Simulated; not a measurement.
# CsAuBr3: the cost of one run

Method: reference: DFT PBE, plane waves, PAW, scalar-relativistic, no spin polarisation.

**1. The structure to begin with**

The structure is tetragonal, space group I4/mmm (No. 139). The conventional cell has a = 7.498 Å, b = 7.498 Å, c = 10.904 Å, α = 90.00°, β = 90.00°, γ = 90.00°. Around Au (site symmetry 4/mmm) lie 4 Br at 2.41 Å. Br (site symmetry 4mm) has 1 Au at 2.45 Å as nearest neighbours. Around Cs (site symmetry -4m2) lie 12 Br at 3.76 to 3.81 Å. Around Br (site symmetry m2m) lie 1 Au at 2.41 Å. Around Au (site symmetry 4/mmm) lie 2 Br at 2.45 Å.

As a file:

```xyz
10
Lattice="0.0000 7.4980 0.0000 7.4980 0.0000 0.0000 3.7490 3.7490 -5.4521" Properties=species:S:1:pos:R:3 pbc="T T T"
Au    3.7490    3.7490    0.0000
Br    3.7490    3.7490   -2.9987
Br    7.4980    7.4980   -2.4535
Cs    3.7490    7.4980   -2.7261
Cs    7.4980    3.7490   -2.7261
Br    2.0469    2.0469    0.0000
Br    5.4510    2.0469    0.0000
Br    5.4510    5.4510    0.0000
Br    2.0469    5.4510    0.0000
Au    0.0000    0.0000    0.0000
```

**2. The reference run**

input.yaml

```yaml
crystal:
  lattice:
    - [0.0, 7.497974, 0.0]
    - [7.497974, 0.0, 0.0]
    - [3.748987, 3.748987, -5.452142]
  atoms:
    - { symbol: Au, position: [0.5, 0.5, 0.0] }
    - { symbol: Br, position: [0.225, 0.225, 0.55] }
    - { symbol: Br, position: [0.775, 0.775, 0.45] }
    - { symbol: Cs, position: [0.75, 0.25, 0.5] }
    - { symbol: Cs, position: [0.25, 0.75, 0.5] }
    - { symbol: Br, position: [0.273, 0.273, 0.0] }
    - { symbol: Br, position: [0.273, 0.727, 0.0] }
    - { symbol: Br, position: [0.727, 0.727, 0.0] }
    - { symbol: Br, position: [0.727, 0.273, 0.0] }
    - { symbol: Au, position: [0.0, 0.0, 0.0] }
  symmetry: { tolerance: 0.0003 }
kpoints:
  mp_grid: { grid: [4, 4, 4], shift: [0, 0, 0] }
magnetization:
  spin_polarized: false
scf:
  occupations: { method: fermi_dirac }
hamiltonian:
  pseudopotentials: { kind: paw }
  xc: pbe
basis:
  ecutwfc: 420
output:
  forces: true
  stress: true
  eigenvalues: true
```

Run with:

```
dft run input.yaml --threads 1 --pin off --max-ram 2560MiB --backend cpu --events-out ev --progress --plain --runs-dir out
```

What time and memory should one allow on 1 thread of Intel Xeon Platinum 8175M at 2.50GHz (Skylake/Cascade Lake), shared host?

About 15 s, with a peak of 0.7 GiB.
